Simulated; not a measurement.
**Two states of TiFeO2**

```
Ti Fe O
1.0
     0.77220   -1.36876   -2.60230
     0.77220   -4.51185    2.60230
     5.21182    2.94031    0.00000
Ti Fe O
2 2 4
Direct
  0.00000 0.00000 0.00000
  0.50000 0.50000 0.00000
  0.00000 0.50000 0.50000
  0.50000 0.00000 0.50000
  0.00000 0.11111 0.33333
  0.50000 0.61111 0.33333
  0.00000 0.88889 0.66667
  0.50000 0.38889 0.66667
```

Method: PBE, with U_eff = 6.76 eV on Fe d, U_eff = 4.3 eV on Ti d (all-electron-ortho-atomic projectors); PAW, plane waves to 420 eV, 6×4×3 Γ-centred mesh, fermi-dirac occupations (width 0.1 eV), atoms fixed.

State A: Ti1 up, Ti2 down, Fe3 down, Fe4 down (collinear spin). State B: Ti1 up, Ti2 down, Fe3 up, Fe4 down (collinear spin).

Q: Compare the two self-consistent states.

A: State A is lower by 6.9 meV an atom at zero smearing. So small a gap isn't resolved on this mesh where a state is a metal.

```csv
state,free energy (meV/atom),largest moment in a small sphere (μB),net moment (μB/cell),gap on mesh (eV),pressure (GPa),largest force (eV/Å)
A,0.0,3.33,7.83,metal,28.6,3.02
B,6.8,3.33,0.00,metal,28.7,3.11
```

Origin: a known structure type with other elements, at an estimated volume, so it need not be a known compound. Caveats: another magnetic order, which this cell may not hold, can open a gap; the k mesh is coarse if the cell is a metal; atoms or cell far from equilibrium.

Timing: of two timed runs behind this (inputs of 8 atoms), the shorter took 6.1 min of wall time and the longer 11 min, on one thread (processor not recorded). The program was a development build.
